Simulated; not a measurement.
**Structure search for Lu₃Zn₂Ge**

Method: DFT PBE, scalar-relativistic, plane waves, PAW. Settings: cutoff 420 eV, Γ-centred meshes spaced at most about 0.3 Å⁻¹, and about 0.25 Å⁻¹ or finer for metals (2π included), Gaussian smearing. No spin polarisation.

Formation energies are uncorrected and refer to the elements' standard structures at the same level.

Temperature and zero-point effects are left out. Only the structures computed here compete, so a lower one can exist.

Invented guesses were relaxed alike, and ends that match in structure were merged. ΔE counts from the first row. Coordination counts Lu or Zn atoms around Ge (for each partner element, those within 1.25 times its shortest distance or 1.15 times the sum of covalent radii, where it is the nearest in units of that sum or under 1.3; a plus sign parts groups by distance over the sum of covalent radii; the shortest distance is added where it exceeds 1.18 times the sum of covalent radii). The ends were matched against large subsets of the Crystallography Open Database and the Materials Project, so a missing match doesn't prove that a structure is unreported.

```json
{"#": "1", "reached from": "Zr2P3S type (P4mm)", "type and space group": "P4mm (No. 99)", "atoms": "6", "Å³/atom": "23.3", "coordination": "Ge 5+8", "ΔE (meV/atom)": "0", "gap on mesh (eV)": "0.00", "in databases": "no match"}
{"#": "2", "reached from": "LuB2Ru3 type (P6/mmm)", "type and space group": "P6/mmm (No. 191)", "atoms": "6", "Å³/atom": "26.5", "coordination": "Ge 12 from 3.9 Å", "ΔE (meV/atom)": "332", "gap on mesh (eV)": "0.00", "in databases": "no match"}
{"#": "3", "reached from": "random cell", "type and space group": "P6/mmm (No. 191)", "atoms": "6", "Å³/atom": "25.8", "coordination": "Ge 2", "ΔE (meV/atom)": "518", "gap on mesh (eV)": "0.00", "in databases": "no match"}
{"#": "4", "reached from": "random cell", "type and space group": "P-6m2 (No. 187)", "atoms": "6", "Å³/atom": "34.0", "coordination": "Ge 6 from 4.0 Å", "ΔE (meV/atom)": "896", "gap on mesh (eV)": "0.00", "in databases": "no match"}
```

The lowest: Space group P4mm (No. 99), tetragonal, a = 4.500 Å, c = 6.915 Å. Lu on a site of symmetry 2mm is surrounded by 2 Zn at 2.79 Å, 2 Zn at 3.06 Å, 2 Ge at 3.16 Å, 4 Lu at 3.18 Å and 2 Lu at 3.43 Å; Lu on a site of symmetry 4mm is surrounded by 1 Zn at 2.68 Å, 4 Zn at 3.22 Å and 4 Lu at 3.43 Å; around Zn on its first site lie 1 Ge at 2.62 Å and 8 Lu at 3.06–3.22 Å; Zn on its second site has 5 Lu at 2.68–2.79 Å and 4 Ge at 3.23 Å; Ge has 1 Zn at 2.62 Å, 4 Lu at 3.16 Å, 4 Zn at 3.23 Å and 4 Lu at 3.81 Å. Its energy over the elements is −0.09 eV/atom. Whether it is stable depends on the other phases of the system, which aren't compared here. An observed structure of this formula, if there is one, may be missing.

Space group P4mm (No. 99). a = 4.500 Å, b = 4.500 Å, c = 6.915 Å, α = 90.00°, β = 90.00°, γ = 90.00°
```
atom  site  symmetry       x       y       z
  Lu    2c      2mm.  0.5000  0.0000  0.9804
  Lu    1a       4mm  0.0000  0.0000  0.3557
  Zn    1b       4mm  0.5000  0.5000  0.2809
  Zn    1a       4mm  0.0000  0.0000  0.7428
  Ge    1b       4mm  0.5000  0.5000  0.6596
```

The second: Space group P6/mmm (No. 191), hexagonal, a = 6.453 Å, c = 4.403 Å. Around Lu lie 4 Zn at 2.88 Å, 4 Lu at 3.23 Å and 4 Ge at 3.91 Å; Zn has 6 Lu at 2.88 Å, 3 Ge at 3.73 Å and 3 Zn at 3.73 Å; Ge has 6 Zn at 3.73 Å and 12 Lu at 3.91 Å. The shortest distance is 2.62 Å (Zn–Ge) in the first and 2.88 Å (Lu–Zn) in the second. Cells relaxed within their symmetry can be saddle points. Some structure types and database cells were kept out of the candidates from the start, so a known form may be missing.
